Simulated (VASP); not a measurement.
The system is RhO2.

```xyz
3
Lattice="0.0000 2.3968 2.3968 2.3968 0.0000 2.3968 2.3968 2.3968 0.0000" Properties=species:S:1:pos:R:3 pbc="T T T"
Rh    0.0000    0.0000    0.0000
O     1.1984    1.1984    1.1984
O     3.5951    3.5951    3.5951
```

The cell comes from a database or a generator and needn't be the stable form of this composition.

```yaml
Program: VASP 6.6.1
Task: relaxation of cell and atoms
Functional: RPBE
Potentials_or_basis: VASP PAW PBE potentials, release 64 (Rh_pv, O)
Cutoff: 600 eV
k_mesh: 10 × 10 × 10
Occupations: fermi-dirac, width 0.05 eV
Spin: no spin polarisation
```

At the start: pressure 27.5 GPa; volume 9.18 Å³/atom.

Where does the relaxation end?

Over 4 steps the energy falls by 71.7 meV/atom and the volume is 10.10 Å³/atom (+10.1 %); space group Fm-3m (No. 225, to 0.05 Å).

Step by step:
| step | energy change (eV) | largest force (eV/Å) | pressure (GPa) | volume (Å³) |
| --- | --- | --- | --- | --- |
| 1 | 0.0000 | 0.0000 | 27.46 | 27.54 |
| 2 | 0.0799 | 0.0000 | -20.92 | 34.29 |
| 3 | -0.2150 | 0.0000 | -0.58 | 30.37 |
| 4 | -0.2152 | 0.0000 | -0.09 | 30.30 |

Final structure:
```cif
data_structure
_symmetry_space_group_name_H-M 'P 1'
_symmetry_Int_Tables_number 1
_cell_length_a 3.4995
_cell_length_b 3.4995
_cell_length_c 3.4995
_cell_angle_alpha 60.000
_cell_angle_beta 60.000
_cell_angle_gamma 60.000
_cell_volume 30.30
loop_
_atom_site_label
_atom_site_type_symbol
_atom_site_fract_x
_atom_site_fract_y
_atom_site_fract_z
_atom_site_occupancy
Rh1 Rh 0.00000 0.00000 0.00000 1
O1 O 0.25000 0.25000 0.25000 1
O2 O 0.75000 0.75000 0.75000 1
```

Caveat: the PAW data sets were made with another functional, which shifts forces and pressure a little; an odd number of electrons without spin polarisation forces a metal; a magnetic or distorted state may lie lower.

Time and hardware: the RPBE cell relaxation behind this (3 atoms in its input) took 50 s of wall time on one MPI rank of Intel Xeon 6975P-C (Granite Rapids). Launch command: `mpirun -np 1 vasp_std > vasp.out`. The host was shared, so the time is rough.
